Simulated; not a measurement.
# Residual resistivity of an alloy: Nb(100) with 4 layers of random Nb-Ti, 2x2

Aim: the residual resistivity of a random alloy, from Nb(100) with 4 layers of random Nb-Ti, 2x2 and longer regions.

Method: plane-wave DFT, PBE, PAW files; ballistic transport by layer matching (Landauer), zero bias; PAW set soft_1.

## 1. Starting point

The cell holds 56 atoms: 48 Nb and 8 Ti. Cell: a = 6.613 Å, b = 6.613 Å, c = 23.144 Å, α = 90.0°, β = 90.0°, γ = 90.0°. It derives from Nb. Regions: lead, 40 atoms (40 Nb); scattering region, 16 atoms (8 Ti and 8 Nb). The structure is stacked along c, and the current runs across the ab planes.

## 2. With 4 alloy layers

In 4 layers a share of 0.5 of the sites is given to Ti at random. The layers about the cell's end stay perfect and serve as the lead. Disorder leaves little or no symmetry, which makes such runs dear. Energies from -0.05 to 0.05 eV in steps of 0.05 eV are too few for the program's thermal sum, so it prints no conductance; for a metal the transmission near the Fermi level serves, at a fraction of the cost.

Input file input.yaml:

```yaml
crystal:
  lattice:
    - [6.6126, 0.0, 0.0]
    - [0.0, 6.6126, 0.0]
    - [0.0, 0.0, 23.1441]
  atoms:
    - { symbol: Nb, position: [0.0, 0.0, 0.0357142857] }
    - { symbol: Nb, position: [0.0, 0.5, 0.0357142857] }
    - { symbol: Nb, position: [0.5, 0.0, 0.0357142857] }
    - { symbol: Nb, position: [0.5, 0.5, 0.0357142857] }
    - { symbol: Nb, position: [0.25, 0.25, 0.1071428571] }
    - { symbol: Nb, position: [0.25, 0.75, 0.1071428571] }
    - { symbol: Nb, position: [0.75, 0.25, 0.1071428571] }
    - { symbol: Nb, position: [0.75, 0.75, 0.1071428571] }
    - { symbol: Nb, position: [0.0, 0.0, 0.1785714286] }
    - { symbol: Nb, position: [0.0, 0.5, 0.1785714286] }
    - { symbol: Nb, position: [0.5, 0.0, 0.1785714286] }
    - { symbol: Nb, position: [0.5, 0.5, 0.1785714286] }
    - { symbol: Nb, position: [0.25, 0.25, 0.25] }
    - { symbol: Nb, position: [0.25, 0.75, 0.25] }
    - { symbol: Nb, position: [0.75, 0.25, 0.25] }
    - { symbol: Nb, position: [0.75, 0.75, 0.25] }
    - { symbol: Nb, position: [0.0, 0.0, 0.3214285714] }
    - { symbol: Nb, position: [0.0, 0.5, 0.3214285714] }
    - { symbol: Nb, position: [0.5, 0.0, 0.3214285714] }
    - { symbol: Nb, position: [0.5, 0.5, 0.3214285714] }
    - { symbol: Ti, position: [0.25, 0.25, 0.3928571429] }
    - { symbol: Nb, position: [0.25, 0.75, 0.3928571429] }
    - { symbol: Nb, position: [0.75, 0.25, 0.3928571429] }
    - { symbol: Nb, position: [0.75, 0.75, 0.3928571429] }
    - { symbol: Ti, position: [0.0, 0.0, 0.4642857143] }
    - { symbol: Nb, position: [0.0, 0.5, 0.4642857143] }
    - { symbol: Ti, position: [0.5, 0.0, 0.4642857143] }
    - { symbol: Ti, position: [0.5, 0.5, 0.4642857143] }
    - { symbol: Ti, position: [0.25, 0.25, 0.5357142857] }
    - { symbol: Nb, position: [0.25, 0.75, 0.5357142857] }
    - { symbol: Nb, position: [0.75, 0.25, 0.5357142857] }
    - { symbol: Nb, position: [0.75, 0.75, 0.5357142857] }
    - { symbol: Ti, position: [0.0, 0.0, 0.6071428571] }
    - { symbol: Ti, position: [0.0, 0.5, 0.6071428571] }
    - { symbol: Nb, position: [0.5, 0.0, 0.6071428571] }
    - { symbol: Ti, position: [0.5, 0.5, 0.6071428571] }
    - { symbol: Nb, position: [0.25, 0.25, 0.6785714286] }
    - { symbol: Nb, position: [0.25, 0.75, 0.6785714286] }
    - { symbol: Nb, position: [0.75, 0.25, 0.6785714286] }
    - { symbol: Nb, position: [0.75, 0.75, 0.6785714286] }
    - { symbol: Nb, position: [0.0, 0.0, 0.75] }
    - { symbol: Nb, position: [0.0, 0.5, 0.75] }
    - { symbol: Nb, position: [0.5, 0.0, 0.75] }
    - { symbol: Nb, position: [0.5, 0.5, 0.75] }
    - { symbol: Nb, position: [0.25, 0.25, 0.8214285714] }
    - { symbol: Nb, position: [0.25, 0.75, 0.8214285714] }
    - { symbol: Nb, position: [0.75, 0.25, 0.8214285714] }
    - { symbol: Nb, position: [0.75, 0.75, 0.8214285714] }
    - { symbol: Nb, position: [0.0, 0.0, 0.8928571429] }
    - { symbol: Nb, position: [0.0, 0.5, 0.8928571429] }
    - { symbol: Nb, position: [0.5, 0.0, 0.8928571429] }
    - { symbol: Nb, position: [0.5, 0.5, 0.8928571429] }
    - { symbol: Nb, position: [0.25, 0.25, 0.9642857143] }
    - { symbol: Nb, position: [0.25, 0.75, 0.9642857143] }
    - { symbol: Nb, position: [0.75, 0.25, 0.9642857143] }
    - { symbol: Nb, position: [0.75, 0.75, 0.9642857143] }
kpoints:
  mp_grid: { grid: [4, 4, 1] }
hamiltonian:
  xc: pbe
  pseudopotentials: { kind: paw, paw: { folder: soft_1 } }
scf:
  occupations: { method: fermi_dirac, width: 0.1 }
output:
  transmission: { leads: [[0, 4]], kmesh: [8, 8], e_range: [-0.05, 0.05], de: 0.05 }
  write_potential: true
  write_density: true
  volumetric_format: npy
```

Started as:

```console
dft run input.yaml --threads 4 --pin off --max-ram 15360MiB --backend cpu --events-out ev --progress --plain --runs-dir out
```

Numbers of over 12 decimals in the logs are rounded to 6 here.

The log of the run:

```text
Engine: dft, aarch64-unknown-linux-gnu
Pseudopotentials: kind: paw
Pseudopotential: Nb, paw, valence charge 13, recommended cutoff 420 eV (normal), soft_1/Nb.paw
Pseudopotential: Ti, paw, valence charge 12, recommended cutoff 420 eV (normal), soft_1/Ti.paw
Functional definition: PBE
  parameter kappa = 0.804
  parameter beta = 0.066725
  exchange = pbe_x(kappa = kappa, mu = beta*pi^2/3)
  correlation = pbe_c(beta = beta)
Crystal: 56 atoms, lattice volume = 1012.010 Å³
Basis set: ecut = 420 eV, 19757 PW (Γ)
Bands: 432, of which v1, the nominal top of the filled ones, is band 360 counted from 1 (359 counted from 0)
Symmetry: 2 space group operations
Space group: Cm (ITA 8), of the structure as read, at distance tolerance 1.0e-4 Å
k-points: 7 of 16 (time reversal used)
Non-local potential: Nb, projectors of the file, l = 0: 3, l = 1: 2, l = 2: 2, l = 3: 1
Non-local potential: Ti, projectors of the file, l = 0: 3, l = 1: 2, l = 2: 3, l = 3: 1
PAW form: soft (Blöchl's): semilocal exchange-correlation on the pseudo side does not see the compensation charge
PAW one-centre angular grid: Nb, 590 points (default); XC on 64 Gauss nodes
PAW one-centre angular grid: Ti, 590 points (default); XC on 64 Gauss nodes
Initial density: superposition of atomic densities (chi_scale 0.1, normalization cell, long waves kept (reshape's long-wave potential 0.69 eV rms))
Initial wavefunctions: pseudopotential atomic-orbital guess
Functional: x = pbe(κ = 0.804, μ = 0.219515), c = pbe(β = 0.066725)
SCF iter   1: F=—  HF=-238577.201165 eV  |F-HF|=—  |Δ(HF+E_count)|=         —  Δρ=1.36e-1  dr2=5.37e3  ethr=3.10e-3  ⟨swp⟩=6.9  Hψ=11268  notcnv=0
preconditioner: auto → Kerker (q_TF=auto, 2.578 Å⁻¹)  [metal: Δε(μ)=0.012 eV  Ē_g=3.352 eV  σ=0.100 eV  W_gap=0.03  n_scr=294 (ndim 8)  ℏωp=19.3 eV  f_vac=0.000  D(μ)=61.11/eV (n_scr^D=636)]
SCF iter   2: F=—  HF=-238528.938980 eV  |F-HF|=—  |Δ(HF+E_count)|=    4.83e1  Δρ=8.02e-2  dr2=1.97e3  ethr=3.10e-3  ⟨swp⟩=5.1  Hψ=7690  notcnv=0
SCF iter   3: F=—  HF=-238513.121973 eV  |F-HF|=—  |Δ(HF+E_count)|=    1.58e1  Δρ=3.65e-2  dr2=6.90e2  ethr=3.10e-3  ⟨swp⟩=4.4  Hψ=6959  notcnv=0
SCF iter   4: F=—  HF=-238509.618223 eV  |F-HF|=—  |Δ(HF+E_count)|=    3.50e0  Δρ=1.52e-2  dr2=1.02e2  ethr=3.10e-3  ⟨swp⟩=3.0  Hψ=3760  notcnv=0
SCF iter   5: F=—  HF=-238509.089979 eV  |F-HF|=—  |Δ(HF+E_count)|=   5.28e-1  Δρ=2.05e-3  dr2=2.98e-1  ethr=3.10e-3  ⟨swp⟩=3.0  Hψ=4675  notcnv=0
SCF iter   6: F=—  HF=-238509.085128 eV  |F-HF|=—  |Δ(HF+E_count)|=   4.85e-3  Δρ=4.94e-4  dr2=4.79e-2  ethr=4.14e-5  ⟨swp⟩=2.4  Hψ=3501  notcnv=0
SCF iter   7: F=—  HF=-238509.084862 eV  |F-HF|=—  |Δ(HF+E_count)|=   2.66e-4  Δρ=1.83e-4  dr2=1.02e-3  ethr=6.65e-6  ⟨swp⟩=1.0  Hψ=3089  notcnv=0
SCF iter   8: F=—  HF=-238509.084845 eV  |F-HF|=—  |Δ(HF+E_count)|=   1.66e-5  Δρ=3.65e-5  dr2=2.94e-4  ethr=1.42e-7  ⟨swp⟩=1.9  Hψ=3522  notcnv=0
SCF iter   9: F=—  HF=-238509.084839 eV  |F-HF|=—  |Δ(HF+E_count)|=   6.21e-6  Δρ=1.94e-5  dr2=1.04e-4  ethr=4.08e-8  ⟨swp⟩=1.0  Hψ=3024  notcnv=0
SCF iter  10: F=—  HF=-238509.084836 eV  |F-HF|=—  |Δ(HF+E_count)|=   2.59e-6  Δρ=3.29e-6  dr2=1.89e-6  ethr=1.44e-8  ⟨swp⟩=1.0  Hψ=3024  notcnv=0
SCF iter  11: F=—  HF=-238509.084168 eV  |F-HF|=—  |Δ(HF+E_count)|=   6.68e-4  Δρ=6.86e-7  dr2=3.58e-8  ethr=1.39e-11  ⟨swp⟩=7.7  Hψ=9487  notcnv=0
SCF iter  12: F=-238509.084168 eV  HF=-238509.084168 eV  |F-HF|=5.82e-10  |Δ(HF+E_count)|=  2.33e-10  Δρ=1.07e-7  dr2=6.17e-10  ethr=4.97e-12  ⟨swp⟩=1.0  Hψ=6626  notcnv=0
SCF 1 converged in 12 iterations: F = -238509.084168 eV  dr2 = 6.17e-10
  greatest PAW one-centre occupation: 0.999 electrons in one spin orbital (limit 2), on the Ti atom at site 28 (counted from 0), in its partial waves of l = 0
transmission: 90 of 882 steps passed
transmission: 180 of 882 steps passed
[...]
transmission: 882 of 882 steps passed
SCF converged after 12 iterations
Free energy (F): -238509.084168 eV
Harris-Foulkes:  -238509.084168 eV  (|F-HF|=5.82e-10)
Internal energy: -238506.136477 eV  (E = F + TS)
E sigma→0 (E₀):  -238507.610322 eV
Entropy (-TS):   -2.947691 eV (-52.637 meV/atom)
Fermi energy:    16.980739 eV
--- Per-component energies (eV) ---
  E_band       = -4625.304547
  E_kinetic    = 20159.756330
  E_local      = -38575.803400  (includes V_loc(G=0)·N_el)
  E_nonlocal   = 5044.742965
  E_hartree    = 13293.359395
  E_xc         = -8884.341655
  E_vxc        = -10795.276723  (∫ρ·V_xc dr)
  E_paw        = -156283.607978  (= ΣΔE_a)
  E_vpaw       = -7045.443560  (= ΣTr[D̂ρ^β])
  E_aug_tail   = 0.001222  (compensation charges beyond the density's cutoff)
  E_ewald      = -73260.243356
  E_smearing   = -2.947691  (= −TS)
  E_closure    = -0.000000  (closes the sum)
  Σ components = -238509.084168   (vs F -238509.084168, Δ=0.00e0)
--- Band table (eV; the first three rows and the last of 7) ---
  k-point 0: bands = [... 356 lower, 17.2956, 17.3124, 17.3134, 17.3244, 17.3261, 17.3877, 17.4114, 17.4173, ... 68 higher]
  k-point 1: bands = [... 356 lower, 17.1470, 17.1592, 17.1780, 17.1965, 17.2507, 17.2724, 17.3299, 17.3417, ... 68 higher]
  k-point 2: bands = [... 356 lower, 16.9189, 16.9240, 16.9293, 16.9324, 16.9371, 16.9565, 16.9826, 16.9896, ... 68 higher]
  k-point 6: bands = [... 356 lower, 16.4248, 16.4513, 16.4879, 16.4924, 16.5060, 16.5218, 16.5306, 16.5420, ... 68 higher]
--- Transmission ---
  basis      : 385 plane waves across, 42 finite elements along
  points     : 21, standing for a mesh of 8 x 8
  energies   : 3 from -0.050000 to 0.050000 eV about the Fermi level, 0.050000 eV apart; the leads are filled to 0.000000 eV, and channels, transmission and decay are at 0.000000 eV
  crystal 0  : Nb4, at the sites [0, 4], period 1.6531 Å, over 16.53 Å; its Hamiltonian steps by up to 4.0 meV
    offset         : up to 0.0000 Å between an atom of the period and one for which it stands
    channels       : 1.060938e1 a spin
    conductance    : none, the energies end too early or step too widely for 300 K: set another output.transmission.e_range or a lower de, or, where they end at an eighth of basis.ecutwfc, a higher one
  junction   : crystal 0 to crystal 0, 0.70 to 22.19 Å
    transmission   : 6.618236e0 a spin
    conductance    : none, the energies end too early or step too widely for 300 K: set another output.transmission.e_range or a lower de, or, where they end at an eighth of basis.ecutwfc, a higher one
```

It took 9.8 min on 4 threads of Arm Neoverse V2, shared host; peak memory 8 GiB.

Numbers from this step:

| Quantity | Value |
| --- | --- |
| free energy | -238509.0842 eV |
| energy at zero smearing | -238507.6103 eV |
| Fermi energy | 16.98 eV |
| cell area | 43.73 Å² |
| transmission per spin nearest the Fermi level | 6.618 |
| open channels per spin nearest the Fermi level | 10.61 |
| step of the lead's potential | 4 meV |

Per spin. Table of transmission, zone mean by energy, zero at the Fermi level:

| energy (eV) | transmission, zone mean |
| --- | --- |
| -0.0500 | 6.97 |
| 0.0000 | 6.62 |
| 0.0500 | 6.66 |

Per spin. Open channels, zone mean, lead against energy, zero at the Fermi level:

| energy (eV) | open channels, zone mean, lead |
| --- | --- |
| -0.0500 | 11.4 |
| 0.0000 | 10.6 |
| 0.0500 | 10.2 |

Transmission over k1 and k2. At 0.0000 eV from the Fermi level.

Ten even steps from '_' (2.71) to '@' (9.99):
```
__..==++**++==::
..==++##@@**====
::++##@@@@@@**++
==**@@@@@@@@@@**
::++**@@@@@@##++
..====**@@##++==
__::==++**++==..
____..::==::..__
```
Columns: k1 (b1) from -0.5 to 0.375; rows upwards: k2 (b2) from -0.5 to 0.375.

Open channels over k1 and k2. At 0.0000 eV from the Fermi level.

Ten even steps from '_' (4.0) to '@' (14.0):
```
__++++%%@@%%++++
**++**%%@@%%**++
**%%%%######%%%%
@@@@@@######@@@@
**%%%%######%%%%
**++**%%@@%%**++
__++++%%@@%%++++
____****@@****__
```
Columns: k1 (b1) from -0.5 to 0.375; rows upwards: k2 (b2) from -0.5 to 0.375.

Over the solved energies the transmission per spin lies between 6.62 and 6.97, out of 10.7 channels of the lead on average (up to 11.4).

## 3. With 8 alloy layers

In 8 layers a share of 0.5 of the sites is given to Ti at random. A fresh draw is used; the growth of the resistance with length is what counts.

System of this step: Nb(100) with 8 layers of random Nb-Ti, 2x2. The cell holds 72 atoms: 56 Nb and 16 Ti. Its edges and angles: a = 6.613 Å, b = 6.613 Å, c = 29.757 Å, α = 90.0°, β = 90.0°, γ = 90.0°. It derives from Nb. Regions: lead, 40 atoms (40 Nb); scattering region, 32 atoms (16 Nb and 16 Ti). The structure is stacked along c, and the current runs across the ab planes.

Input file input.yaml:

```yaml
crystal:
  lattice:
    - [6.6126, 0.0, 0.0]
    - [0.0, 6.6126, 0.0]
    - [0.0, 0.0, 29.7567]
  atoms:
    - { symbol: Nb, position: [0.0, 0.0, 0.0277777778] }
    - { symbol: Nb, position: [0.0, 0.5, 0.0277777778] }
    - { symbol: Nb, position: [0.5, 0.0, 0.0277777778] }
    - { symbol: Nb, position: [0.5, 0.5, 0.0277777778] }
    - { symbol: Nb, position: [0.25, 0.25, 0.0833333333] }
    - { symbol: Nb, position: [0.25, 0.75, 0.0833333333] }
    - { symbol: Nb, position: [0.75, 0.25, 0.0833333333] }
    - { symbol: Nb, position: [0.75, 0.75, 0.0833333333] }
    - { symbol: Nb, position: [0.0, 0.0, 0.1388888889] }
    - { symbol: Nb, position: [0.0, 0.5, 0.1388888889] }
    - { symbol: Nb, position: [0.5, 0.0, 0.1388888889] }
    - { symbol: Nb, position: [0.5, 0.5, 0.1388888889] }
    - { symbol: Nb, position: [0.25, 0.25, 0.1944444444] }
    - { symbol: Nb, position: [0.25, 0.75, 0.1944444444] }
    - { symbol: Nb, position: [0.75, 0.25, 0.1944444444] }
    - { symbol: Nb, position: [0.75, 0.75, 0.1944444444] }
    - { symbol: Nb, position: [0.0, 0.0, 0.25] }
    - { symbol: Nb, position: [0.0, 0.5, 0.25] }
    - { symbol: Nb, position: [0.5, 0.0, 0.25] }
    - { symbol: Nb, position: [0.5, 0.5, 0.25] }
    - { symbol: Nb, position: [0.25, 0.25, 0.3055555556] }
    - { symbol: Nb, position: [0.25, 0.75, 0.3055555556] }
    - { symbol: Nb, position: [0.75, 0.25, 0.3055555556] }
    - { symbol: Ti, position: [0.75, 0.75, 0.3055555556] }
    - { symbol: Ti, position: [0.0, 0.0, 0.3611111111] }
    - { symbol: Nb, position: [0.0, 0.5, 0.3611111111] }
    - { symbol: Ti, position: [0.5, 0.0, 0.3611111111] }
    - { symbol: Nb, position: [0.5, 0.5, 0.3611111111] }
    - { symbol: Ti, position: [0.25, 0.25, 0.4166666667] }
    - { symbol: Ti, position: [0.25, 0.75, 0.4166666667] }
    - { symbol: Nb, position: [0.75, 0.25, 0.4166666667] }
    - { symbol: Ti, position: [0.75, 0.75, 0.4166666667] }
    - { symbol: Nb, position: [0.0, 0.0, 0.4722222222] }
    - { symbol: Nb, position: [0.0, 0.5, 0.4722222222] }
    - { symbol: Nb, position: [0.5, 0.0, 0.4722222222] }
    - { symbol: Ti, position: [0.5, 0.5, 0.4722222222] }
    - { symbol: Ti, position: [0.25, 0.25, 0.5277777778] }
    - { symbol: Ti, position: [0.25, 0.75, 0.5277777778] }
    - { symbol: Ti, position: [0.75, 0.25, 0.5277777778] }
    - { symbol: Ti, position: [0.75, 0.75, 0.5277777778] }
    - { symbol: Nb, position: [0.0, 0.0, 0.5833333333] }
    - { symbol: Nb, position: [0.0, 0.5, 0.5833333333] }
    - { symbol: Ti, position: [0.5, 0.0, 0.5833333333] }
    - { symbol: Ti, position: [0.5, 0.5, 0.5833333333] }
    - { symbol: Ti, position: [0.25, 0.25, 0.6388888889] }
    - { symbol: Nb, position: [0.25, 0.75, 0.6388888889] }
    - { symbol: Nb, position: [0.75, 0.25, 0.6388888889] }
    - { symbol: Nb, position: [0.75, 0.75, 0.6388888889] }
    - { symbol: Nb, position: [0.0, 0.0, 0.6944444444] }
    - { symbol: Nb, position: [0.0, 0.5, 0.6944444444] }
    - { symbol: Ti, position: [0.5, 0.0, 0.6944444444] }
    - { symbol: Ti, position: [0.5, 0.5, 0.6944444444] }
    - { symbol: Nb, position: [0.25, 0.25, 0.75] }
    - { symbol: Nb, position: [0.25, 0.75, 0.75] }
    - { symbol: Nb, position: [0.75, 0.25, 0.75] }
    - { symbol: Nb, position: [0.75, 0.75, 0.75] }
    - { symbol: Nb, position: [0.0, 0.0, 0.8055555556] }
    - { symbol: Nb, position: [0.0, 0.5, 0.8055555556] }
    - { symbol: Nb, position: [0.5, 0.0, 0.8055555556] }
    - { symbol: Nb, position: [0.5, 0.5, 0.8055555556] }
    - { symbol: Nb, position: [0.25, 0.25, 0.8611111111] }
    - { symbol: Nb, position: [0.25, 0.75, 0.8611111111] }
    - { symbol: Nb, position: [0.75, 0.25, 0.8611111111] }
    - { symbol: Nb, position: [0.75, 0.75, 0.8611111111] }
    - { symbol: Nb, position: [0.0, 0.0, 0.9166666667] }
    - { symbol: Nb, position: [0.0, 0.5, 0.9166666667] }
    - { symbol: Nb, position: [0.5, 0.0, 0.9166666667] }
    - { symbol: Nb, position: [0.5, 0.5, 0.9166666667] }
    - { symbol: Nb, position: [0.25, 0.25, 0.9722222222] }
    - { symbol: Nb, position: [0.25, 0.75, 0.9722222222] }
    - { symbol: Nb, position: [0.75, 0.25, 0.9722222222] }
    - { symbol: Nb, position: [0.75, 0.75, 0.9722222222] }
kpoints:
  mp_grid: { grid: [4, 4, 1] }
hamiltonian:
  xc: pbe
  pseudopotentials: { kind: paw, paw: { folder: soft_1 } }
scf:
  occupations: { method: fermi_dirac, width: 0.1 }
output:
  transmission: { leads: [[0, 4]], kmesh: [8, 8], e_range: [-0.05, 0.05], de: 0.05 }
  write_potential: true
  write_density: true
  volumetric_format: npy
```

The log of the run:

```text
[...]
Crystal: 72 atoms, lattice volume = 1301.156 Å³
Basis set: ecut = 420 eV, 25467 PW (Γ)
Bands: 552, of which v1, the nominal top of the filled ones, is band 460 counted from 1 (459 counted from 0)
Symmetry: 1 space group operations
[...]
k-points: 10 of 16 (time reversal used)
[...]
SCF iter   1: F=—  HF=-295015.705464 eV  |F-HF|=—  |Δ(HF+E_count)|=         —  Δρ=1.38e-1  dr2=1.25e4  ethr=3.10e-3  ⟨swp⟩=6.6  Hψ=20767  notcnv=0
[...]
SCF iter  11: F=-294924.586248 eV  HF=-294924.586248 eV  |F-HF|=9.20e-9  |Δ(HF+E_count)|=   2.30e-8  Δρ=6.95e-7  dr2=1.16e-8  ethr=1.09e-11  ⟨swp⟩=10.3  Hψ=17239  notcnv=0
SCF 1 converged in 11 iterations: F = -294924.586248 eV  dr2 = 1.16e-8
[...]
transmission: 189 of 1836 steps passed
transmission: 369 of 1836 steps passed
[...]
transmission: 1836 of 1836 steps passed
SCF converged after 11 iterations
Free energy (F): -294924.586248 eV
[...]
Internal energy: -294920.681878 eV  (E = F + TS)
E sigma→0 (E₀):  -294922.634063 eV
Entropy (-TS):   -3.904370 eV (-54.227 meV/atom)
Fermi energy:    16.564034 eV
[...]
--- Band table (eV; the first three rows and the last of 10) ---
  k-point 0: bands = [... 456 lower, 17.0569, 17.0634, 17.0754, 17.0914, 17.1039, 17.1163, 17.1265, 17.1286, ... 88 higher]
  k-point 1: bands = [... 456 lower, 16.7861, 16.7937, 16.8025, 16.8221, 16.8318, 16.8434, 16.8752, 16.9021, ... 88 higher]
  k-point 2: bands = [... 456 lower, 16.5082, 16.5096, 16.5135, 16.5272, 16.5332, 16.5538, 16.5669, 16.5732, ... 88 higher]
  k-point 9: bands = [... 456 lower, 16.0233, 16.0302, 16.0490, 16.0665, 16.0831, 16.0943, 16.1007, 16.1170, ... 88 higher]
--- Transmission ---
  basis      : 385 plane waves across, 54 finite elements along
  points     : 34, standing for a mesh of 8 x 8
[...]
channels       : 1.060938e1 a spin
[...]
junction   : crystal 0 to crystal 0, 0.70 to 28.80 Å
    transmission   : 5.463781e0 a spin
[...]
```

Run time: 21 min. Hardware: 4 threads; peak memory 8.3 GiB.

Numbers from this step:

```
free energy                                   : -294924.5862 eV
energy at zero smearing                       : -294922.6341 eV
Fermi energy                                  : 16.56 eV
transmission per spin nearest the Fermi level : 5.464
step of the lead's potential                  : 3.2 meV
```

Per spin. The transmission, zone mean by energy, zero at the Fermi level:

| energy (eV) | transmission, zone mean |
| --- | --- |
| -0.0500 | 5.50 |
| 0.0000 | 5.46 |
| 0.0500 | 5.54 |

Over the solved energies the transmission per spin lies between 5.46 and 5.54, out of 10.7 channels of the lead on average (up to 11.4).

(Continued in part 2 of 2.)

[Logs are printed without paths, hosts, clocks, repeated set-up lines and the standing remarks that a program may print on its own settings, such as how far it seeks lower states.]

[Hosts, paths, dates, database ids (printed as entryN), source tags and the programs' standing remarks are cut or masked in the printed files.]
